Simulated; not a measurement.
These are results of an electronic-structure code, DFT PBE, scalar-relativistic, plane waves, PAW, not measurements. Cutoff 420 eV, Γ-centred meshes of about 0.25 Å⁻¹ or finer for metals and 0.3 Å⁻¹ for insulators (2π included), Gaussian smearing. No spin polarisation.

All energies are static (0 K, no zero-point motion).

Two forms of AlGa3N2 were relaxed alike.

A.

```cif
data_structure
_symmetry_space_group_name_H-M 'Pm'
_symmetry_Int_Tables_number 6
_cell_length_a 4.8164
_cell_length_b 3.2145
_cell_length_c 5.8386
_cell_angle_alpha 90.000
_cell_angle_beta 90.140
_cell_angle_gamma 90.000
_cell_volume 90.39
loop_
_atom_site_label
_atom_site_type_symbol
_atom_site_symmetry_multiplicity
_atom_site_Wyckoff_symbol
_atom_site_fract_x
_atom_site_fract_y
_atom_site_fract_z
_atom_site_occupancy
Al1 Al 1 b 0.25104 0.50000 0.26193 1
Ga1 Ga 1 a 0.91826 0.00000 0.93024 1
Ga2 Ga 1 b 0.40968 0.50000 0.68677 1
Ga3 Ga 1 a 0.75385 0.00000 0.35846 1
N1 N 1 b 0.14839 0.50000 0.94412 1
N2 N 1 a 0.64378 0.00000 0.69348 1
```

B.

```cif
data_structure
_symmetry_space_group_name_H-M 'P-3m1'
_symmetry_Int_Tables_number 164
_cell_length_a 3.1731
_cell_length_b 3.1731
_cell_length_c 9.4680
_cell_angle_alpha 90.000
_cell_angle_beta 90.000
_cell_angle_gamma 120.000
_cell_volume 82.56
loop_
_atom_site_label
_atom_site_type_symbol
_atom_site_symmetry_multiplicity
_atom_site_Wyckoff_symbol
_atom_site_fract_x
_atom_site_fract_y
_atom_site_fract_z
_atom_site_occupancy
Al1 Al 1 a 0.00000 0.00000 0.00000 1
Ga1 Ga 2 d 0.66667 0.33333 0.70678 1
Ga2 Ga 1 b 0.00000 0.00000 0.50000 1
N1 N 2 d 0.66667 0.33333 0.89728 1
```

**Question.** Which form is favoured at zero pressure, and by what margin per atom?

**Answer.** B is lower, by 45 meV/atom. A has space group Pm (No. 6), 15.1 Å³/atom and no gap on its mesh; B has space group P-3m1 (No. 164), 13.8 Å³/atom and no gap. Counting N atoms around Al and Ga (those within 1.25 times the shortest such distance or 1.15 times the sum of covalent radii; the shortest distance is added where it is long for a bond; a slash parts the counts of unlike sites), A has Al 1, Ga 1/3 and B has Al 6, Ga 1/6 from 4.2 Å. The denser one is the lower, and pressure would at first widen the difference. In A, Al has 1 N at 1.92 Å and 1 Ga at 2.59 Å; around Ga on its first site lie 3 N at 1.91–1.95 Å and 1 Ga at 2.62 Å; N on its first site is surrounded by 1 Al at 1.92 Å and 3 Ga at 1.95–1.96 Å; 3 more sites not described. In B, Al has 6 N at 2.07 Å; Ga on a site of symmetry 3m has 1 N at 1.80 Å and 3 Ga at 2.68 Å; N is surrounded by 1 Ga at 1.80 Å and 3 Al at 2.07 Å; 1 more site not described. Both come from trial cells of a structure search, whose lowest cell (P3m1, 14.0 Å³/atom) lies 0.34 eV/atom below the lower of the two.

Trial moments fell under 0.15 μB along the way in Pm and P-3m1; another start might hold them. Cells relaxed within their symmetry can be saddle points. Some structure types and database cells were kept out of the candidates from the start, so a known form may be missing.

Wall time of the runs with 6 atoms in the input, where recorded: PBE single point (4 runs), 9.2 to 67 s each; PBE cell relaxation (3 runs), 2.1 to 12 min each. They ran on one thread of Intel Xeon at 2.7 GHz. Launch command: `dft run input.yaml --threads 1 --pin off --max-ram 2560MiB --backend cpu --events-out ev --progress --plain --runs-dir out`. This isn't a like-for-like benchmark. The hosts were shared with other jobs. The program was a development build.
